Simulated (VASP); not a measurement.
# Hf₁₂H₂O: molecular dynamics with a thermostat, by thermostat

Hf₁₂H₂O, slab, 15 atoms in the cell. PBE, molecular dynamics; PAW potentials Hf, O, H (PBE set).

| Thermostat | Mean temperature (K) | Rise of the mean potential energy above the start (meV/atom) | Electronic steps per ionic step after the first |
|---|---|---|---|
| friction on the slab alone, molecule free | 402 | -7.6 | 4.4 |
| friction on all atoms | 343 | -10.8 | 4.7 |
| friction on the molecule alone | 353 | -11.8 | 4.7 |
| Nose-Hoover on all atoms | 299 | -11.4 | 5.0 |
| none (NVE) | 417 | -9.1 | 5.1 |

Limits: molecule and slab give off energy as they settle or react, and that heats the run; 70 fs of 15 atoms are too short for converged averages; the cell is only 5.1 Å across, so each atom moves in step with near copies of itself.

## Input of the first row

INCAR:
```
SYSTEM = Hf12H2O
  GGA = PE
  PREC = Normal
  ENCUT = 400
  EDIFF = 1E-5
  NELMIN = 4
  NELM = 60
  ALGO = Fast
  LREAL = Auto
  LASPH = .True.
  ISMEAR = -1
  SIGMA = 0.05
  ISYM = 0
  LWAVE = .False.
  LCHARG = .False.
  IBRION = 0
  NSW = 141
  POTIM = 0.5
  TEBEG = 300
  TEEND = 300
  ISIF = 0
  RANDOM_SEED = 929648 0 0
  MDALGO = 3
  LANGEVIN_GAMMA = 20 0 0
  KPAR = 2
  NCORE = 2
```

KPOINTS:
```
k-points
0
Monkhorst-Pack
  2 2 1
```

POSCAR:
```
Hf12H2O
1.0
    6.3933970484      0.0000000000      0.0000000000
    0.0000000000      5.0578000000      0.0000000000
    0.0000000000      0.0000000000     25.1274516373
Hf O H
12 1 2
Selective dynamics
Direct
    0.5000000000      0.7500000000      0.3183768937  F F F
    0.0000000000      0.7500000000      0.3183768937  F F F
    0.7500000000      0.2500000000      0.3551019620  F F F
    0.2500000000      0.2500000000      0.3551019620  F F F
    0.7500000000      0.7500000000      0.4285520985  F F F
    0.2500000000      0.7500000000      0.4285520985  F F F
    0.0000000000      0.2500000000      0.4652771668  T T T
    0.5000000000      0.2500000000      0.4652771668  T T T
    0.0000000000      0.7500000000      0.5387273033  T T T
    0.5000000000      0.7500000000      0.5387273033  T T T
    0.2500000000      0.2500000000      0.5754523716  T T T
    0.7500000000      0.2500000000      0.5754523716  T T T
   -0.1515908221      0.1465299349      0.6914330943  T T T
   -0.1250000000      0.0000000000      0.6661897863  T T T
   -0.3059177597      0.1616649415      0.6927662975  T T T
```

Commands:
```
cat potpaw_PBE.64/Hf/POTCAR potpaw_PBE.64/O/POTCAR potpaw_PBE.64/H/POTCAR > POTCAR
mpirun -np 4 vasp_std > vasp.out
```

Changes of the last row against the first:
```
- MDALGO = 3
- LANGEVIN_GAMMA = 20 0 0
+ MDALGO = 1
+ ANDERSEN_PROB = 0.0
```

VASP 6.6.1 took 1656 s on 4 cores (Intel Xeon Platinum 8259CL @ 2.50GHz (Skylake/Cascade Lake)), a shared host.
